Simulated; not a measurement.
LuSe (rocksalt structure)

Computed with an electronic-structure code (plane waves, PAW, 420 eV cutoff): PBE with spin–orbit coupling, two-component spinors, 10×10×10 k-mesh, Gaussian smearing of 0.05 eV; PAW files: the program's generated set soft_2.

```yaml
crystal:
  lattice:
    - [0.00000, 2.81729, 2.81729]
    - [2.81729, 0.00000, 2.81729]
    - [2.81729, 2.81729, 0.00000]
  atoms:
    - { symbol: Lu, position: [0.50000, 0.50000, 0.50000] }
    - { symbol: Se, position: [0.00000, 0.00000, 0.00000] }
```

The start was a prototype's sites filled with these elements; the Crystallography Open Database holds the compound in this structure.

Cell and atoms are those of this level's equilibrium.

The cell has space group Fm-3m (read at 0.01 Å). In it the stress is 0.00, 0.00, 0.00, 0.00, 0.00, 0.00 GPa and the largest force component 0.000 eV/Å. Each change below starts from this cell, without further relaxation. Stress is in GPa, positive in compression, in the order xx, yy, zz, yz, xz, xy; energies are counted from the cell above and are free energies with the smearing's entropy, which match forces and stress in a metal.

Problem. What happens when atom 2 (Se) is moved by 0.02 Å along y?

Solution. The energy changes by 1.2 meV per cell, and the force on it along the shift is -0.123 eV/Å (−F/u = 6.17 eV/Å²). Stress: 0.00, 0.05, 0.00, 0.00, 0.00, 0.00.
```
atom  Fx (eV/Å)      Fy     Fz
 Lu1      0.000   0.123  0.000
 Se2      0.000  -0.123  0.000
```
In a harmonic crystal the energy would rise by −½F·u = ½ × 6.17 × 0.02² eV = 1.2 meV, which matches.

Problem. What stress follows from an engineering strain of 2 % in xz, atoms carried along?

Solution. -0.01, 0.02, -0.01, 0.00, -0.07, 0.00 GPa; the energy changes by 0.1 meV per cell.
The change of the stress over the strain gives a clamped-atom stiffness of about 3.4 GPa for this component.

Run times: 3 timed runs behind this (inputs of 2 atoms) took 49 to 69 s of wall time each, on 4 threads of AMD EPYC (Zen 3). Launch command: `dft run input.yaml --threads 4 --pin off --max-ram 8192MiB --backend cpu --events-out ev --progress --plain --runs-dir out`. The hosts were shared with other jobs. The program was a development build.
